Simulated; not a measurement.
Input of a run:

input.yaml

```yaml
crystal:
  lattice:
    - [3.52876128, 0.0, 0.0]
    - [-1.76438064, 3.05599692, 0.0]
    - [0.0, 0.0, 3.44389618]
  atoms:
    - { symbol: Pt, position: [0.009537, 0.003698, -0.01536] }
    - { symbol: S, position: [0.649473, 0.328914, 0.506118] }
kpoints:
  mp_grid: { grid: [9, 9, 8] }
scf:
  occupations: { method: fermi_dirac, width: 0.05 }
hamiltonian:
  xc: pbe
  pseudopotentials: { kind: all_electron, lapw: { basis_error: 0.001 } }
output:
  forces: true
  stress: true
  eigenvalues: true
  populations: true
```

Potentials or basis: all-electron LAPW, scalar-relativistic.

The run is started by

```console
$ dft run input.yaml --threads 1 --pin off --max-ram 3072MiB --backend cpu --events-out ev --progress --plain --runs-dir out
```

(1) What does it give for the Loewdin charges?

(2) Estimate the largest force.

(3) Estimate the band gap on the k mesh.

(4) Estimate the pressure.

## Answers

(1) Pt +0.38; S -0.23 e.

(2) 0.419 eV/Å.

(3) none (metal or under the smearing width).

(4) -11.4 GPa.

Cost: the PBE single point behind this (2 atoms in its input) took 2.6 min of wall time on one thread of Arm Neoverse V1, with a peak memory of 0.82 GiB. The host was shared with other jobs. The program was a development build.
